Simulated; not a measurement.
## Equation of state of chlorine, solid Cl2 (Cmce)

The calculation used DFT, LDA (PW92), plane waves (420 eV) with PAW, scalar-relativistic. The PAW files were generated under PBE, with cores re-solved for the functional.

The cell is scaled uniformly from the relaxed one, with fractional coordinates and shape fixed. Energies are extrapolated to zero smearing, pressures are those at the given smearing. Because the bonds are stretched with the cell, B₀ of this curve lies above the true bulk modulus of such a structure. Magnetic state: spin not included.

```json
{"V (Å³/atom)": "19.717", "E − E₀ (meV/atom)": "61.1", "P (GPa)": "8.24"}
{"V (Å³/atom)": "20.613", "E − E₀ (meV/atom)": "24.9", "P (GPa)": "4.85"}
{"V (Å³/atom)": "21.510", "E − E₀ (meV/atom)": "5.7", "P (GPa)": "2.14"}
{"V (Å³/atom)": "22.406", "E − E₀ (meV/atom)": "0.0", "P (GPa)": "-0.03"}
{"V (Å³/atom)": "23.302", "E − E₀ (meV/atom)": "5.2", "P (GPa)": "-1.76"}
{"V (Å³/atom)": "24.198", "E − E₀ (meV/atom)": "19.0", "P (GPa)": "-3.13"}
{"V (Å³/atom)": "25.095", "E − E₀ (meV/atom)": "39.7", "P (GPa)": "-4.22"}
```

(1) Fit a third-order Birch-Murnaghan equation.

## Answers

(1) V₀ = 22.39 Å³/atom, B₀ = 48 GPa, B₀′ = 4.6.

Time and hardware: 7 timed runs behind this (inputs of 4 atoms) took 2.1 to 3.9 s of wall time each (median 2.3 s), on 2 threads (processor not recorded). The program was a development build.
